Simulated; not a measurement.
In3GaP4: balancing the decomposition

Computed with DFT PBE, scalar-relativistic, plane waves, PAW. Settings: cutoff 420 eV, Γ-centred meshes spaced at most about 0.3 Å⁻¹ (2π included), Gaussian smearing. No spin polarisation.

Energies over the elements count from the elements' standard structures at the same level, with no fitted energy shifts. The references include black phosphorus.

Temperature and zero-point effects are left out. The reference form of P is held partly by dispersion forces, which this level lacks.

A trial structure of In3GaP4 (reached from: In and Ga ordered on zinc blende sites; relaxed: space group P-4m2 (No. 115), a = 4.127 Å, c = 11.740 Å) has a formation energy of -0.273 eV/atom. At its composition the lowest mixture among the elements and 6 reference phases computed alike (others may be missing) consists of these:

```tsv
phase	source	ΔE_f (eV/atom)
GaP (F-43m)	Materials Project	-0.432
InP (F-43m)	Materials Project	-0.245
```

Question: Write the balanced decomposition and find its energy per atom, per formula unit and per mole of formula units.

Answer: Balancing In, Ga and P gives In3GaP4 → GaP + 3 InP. The left side holds 8 atoms, and the products take 2/8 (GaP) and 6/8 (InP) of them. The mixture therefore lies at 2/8 × (-0.432) + 6/8 × (-0.245) = -0.292 eV/atom. The reaction energy is -0.292 − (-0.273) = -0.019 eV/atom. Times 8 atoms that is -0.152 eV per In3GaP4, and times 96.485 it is -15 kJ per mole of In3GaP4. Decomposition is downhill, so the trial structure is unstable against this mixture. A margin this small is within the errors of the functional.
